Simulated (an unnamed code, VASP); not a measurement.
Two plane-wave programs on Ni

INCAR

```
ALGO     = Fast           # electronic algorithm
EDIFF    = 1E-7           # SCF threshold, eV
ENCUT    = 520            # plane-wave cutoff, eV
GGA      = RP             # functional
ISIF     = 2              # what is computed and relaxed
ISMEAR   = -1             # smearing method
LASPH    = T              # aspherical terms in the spheres
LCHARG   = F              # write CHGCAR
LREAL    = F              # projectors in reciprocal space
LWAVE    = F              # write WAVECAR
NBANDS   = 11             # bands
NELM     = 80             # most SCF steps
PREC     = Accurate       # precision mode
SIGMA    = 0.1            # smearing width, eV
```

File KPOINTS:

```
k-points
0
Gamma
  22 22 22
```

The input POSCAR:

```
Ni
1.0
    2.3201106080      0.0000000000      0.0000000000
    0.0000000000      2.3201106080      0.0000000000
    0.0000000000      0.0000000000      2.3201106080
Ni
1
Direct
    0.0000000000      0.0000000000      0.0000000000
```

Input for the unnamed code:

```yaml
crystal:
  lattice:
    - [2.320110608, 0.0, 0.0]
    - [0.0, 2.320110608, 0.0]
    - [0.0, 0.0, 2.320110608]
  atoms:
    - { symbol: Ni, position: [0.0, 0.0, 0.0] }
hamiltonian:
  xc: rpbe
  pseudopotentials:
    kind: paw
    paw:
      Ni: "pseudopotentials/Ni.paw"
basis:
  ecutwfc: 420
  fft_grid_basis: typed
kpoints:
  mp_grid: { grid: [22, 22, 22], shift: [0, 0, 0] }
magnetization:
  spin_polarized: false
scf:
  occupations: { method: fermi_dirac, width: 0.1 }
output:
  stress: true
```

Alike in both runs: task single point; functional RPBE; k mesh 22 × 22 × 22; occupations fermi-dirac, width 0.1 eV; no spin polarisation.

|  | VASP | unnamed code |
| --- | --- | --- |
| version | VASP 6.6.1 | unnamed code |
| potentials or method | VASP PAW PBE potentials, release 64 (Ni) | plane waves (420 eV) with PAW, scalar-relativistic |
| plane-wave cutoff (eV) | 520 | 420 |
| valence electrons in the cell | 10 | 18 |

```tsv
	VASP	unnamed code	unnamed code less VASP
pressure (GPa)	5.8	5.8	-0.03
```

The two sets of potentials don't hold the same shells in valence.

Caveats: the PAW data sets were made with another functional, which shifts forces and pressure a little (VASP); the run has no spin polarisation. Spin polarisation is off, so any magnetic state and its effect on volume and gap are missing.
